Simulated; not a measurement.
**Computed properties of Na$_{2}$Te**

```
CELL_PARAMETERS angstrom
0.00000 3.66439 3.66439
3.66439 0.00000 3.66439
3.66439 3.66439 0.00000
ATOMIC_POSITIONS crystal
Te 0.00000 0.00000 0.00000
Na 0.25000 0.25000 0.25000
Na 0.75000 0.75000 0.75000
```

Atom numbers follow the list: Te1, Na2, Na3.

The cell was built from the fluorite type and relaxed in the same program, and has space group Fm-3m; it needn't be a known or the stable phase.

No spin–orbit coupling, which matters for the heavy atoms here.

Levels of theory: DFT, PBE, all-electron LAPW, scalar-relativistic; DFT, PBE, PAW with the program's default frozen-core files, scalar-relativistic.

For LAPW: a Γ-centred 9×9×9 k mesh, Fermi–Dirac smearing of 0.03 eV, basis error target 1 meV/atom, no spin polarisation. PAW takes a cutoff of 420 eV at this cell. The runs share mesh, smearing and spin set-up. Values come from LAPW unless marked.

```yaml
Volume_per_atom: 32.80 Å³
Pressure_at_this_cell: 0.04 GPa
```

Question: Band gap: what does the calculation give?

Answer: 2.03 eV, direct at Γ.

Question: Predict this quantity. Bader charges (from the PAW run).

Answer: Te1 -1.60, Na2 +0.80 e.

Question: Löwdin charges (with 0.08 e of the cell spilling out of the atomic basis, so their sizes and signs hang on that basis): what does the calculation give?

Answer: Te1 -1.10, Na2 0.59 e.

Cost: of two timed runs behind this (inputs of 3 atoms), the shorter needed 20 s of wall time and the longer 23 s, on one thread of Arm Neoverse V1. Launch command: `dft run input.yaml --threads 1 --pin off --max-ram 3072MiB --backend cpu --events-out ev --progress --plain --runs-dir out`. The hosts were shared, and the program was a development build.
